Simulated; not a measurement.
Input of a run:

File input:

```
crystal:
  lattice:
    - [2.84256, 0.0, 0.0]
    - [0.0, 2.84256, 0.0]
    - [0.0, 0.0, 4.07453]
  atoms:
    - { symbol: Ag, position: [0.5, 0.5, 0.5] }
    - { symbol: Pd, position: [0.0, 0.0, 0.0] }
hamiltonian:
  xc: { exchange: pbe, correlation: pbe, exx: { coeff: 0.25, omega: 0.3 } }
  pseudopotentials: { kind: paw }
kpoints:
  mp_grid: { grid: [5, 5, 4] }
  band_path:
    path:
      - [[0.0, 0.0, 0.0], [0.0, 0.5, 0.0], [0.5, 0.5, 0.0], [0.0, 0.0, 0.0], [0.0, 0.0, 0.5], [0.0, 0.5, 0.5], [0.5, 0.5, 0.5], [0.0, 0.0, 0.5]]
      - [[0.0, 0.5, 0.0], [0.0, 0.5, 0.5]]
      - [[0.5, 0.5, 0.0], [0.5, 0.5, 0.5]]
    npoints: 4
scf:
  occupations: { method: fermi_dirac, width: 0.05 }
  n_extra_bands: 6
output:
  forces: true
  stress: true
  eigenvalues: true
  fatbands: false
```

(1) Predict the band gap on the k mesh.

(2) What does it give for the pressure?

## Answers

(1) none (metal or under the smearing width).

(2) -0.5 GPa.

Caveat: the k mesh is coarse (spacing up to 0.44 Å⁻¹), so the values aren't converged, least of all with exact exchange; the PAW data sets come from PBE, with cores solved anew for the run's functional, which leaves a small shift of forces and pressure; the thresholds are loose for stress.

Timing: the HSE03 band structure behind this (2 atoms in its input) needed 39 s of wall time on one NVIDIA H100 GPU, with 2 threads of AMD EPYC 7R13 (Zen 3). The host was shared, and the program was a development build.
